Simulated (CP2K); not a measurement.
AgAu:

```
Ag Au
1.0
     3.05738    0.00000    0.00000
     0.00000    3.05738    0.00000
     0.00000    0.00000    4.29529
Ag Au
1 1
Direct
  0.00000 0.00000 0.00000
  0.50000 0.50000 0.50000
```

The cell was built by a generator and needn't be a form met in nature.

Base run:

```yaml
Program: CP2K 2026.2
Functional: AM05
Potentials_or_basis: POTENTIAL_UZH Ag GTH-PBE-q11, Au GTH-PBE-q11; TZVP-MOLOPT-PBE-GTH basis
Density_cutoff: 9524 eV
k_mesh: 9 × 9 × 6
Occupations: fermi-dirac, width 0.05 eV
Spin: no spin polarisation
```

Its results: band gap on the k mesh none (metal or under the smearing width); pressure -14.3 GPa.

Task: After a change of settings the same cell gave: band gap on the k mesh none (metal or under the smearing width); pressure -8.7 GPa. Which change was it?
A. functional from AM05 to optB88-vdW
B. functional from AM05 to vdW-DF-cx
C. functional from AM05 to LDA
D. functional from AM05 to PBE

Result: D.

PBE binds less tightly than AM05, so the same cell stands under more pressure.

Caveats: the basis of atomic orbitals isn't converged, which shifts pressures, moduli and gaps; the potentials were made for another functional, which shifts forces and pressure (some runs).

Run times: 7 timed runs behind this (inputs of 2 atoms) needed 93 s to 4.1 min of wall time each (median 1.7 min), on one thread of Arm Neoverse V1. For example: LDA band structure, 93 s; PBE single point, 1.7 min; AM05 single point, 1.7 min; optB88-vdW single point, 1.7 min; vdW-DF-cx single point, 1.7 min. Each time covers all that its run computed. The hosts were shared, so the times are rough.
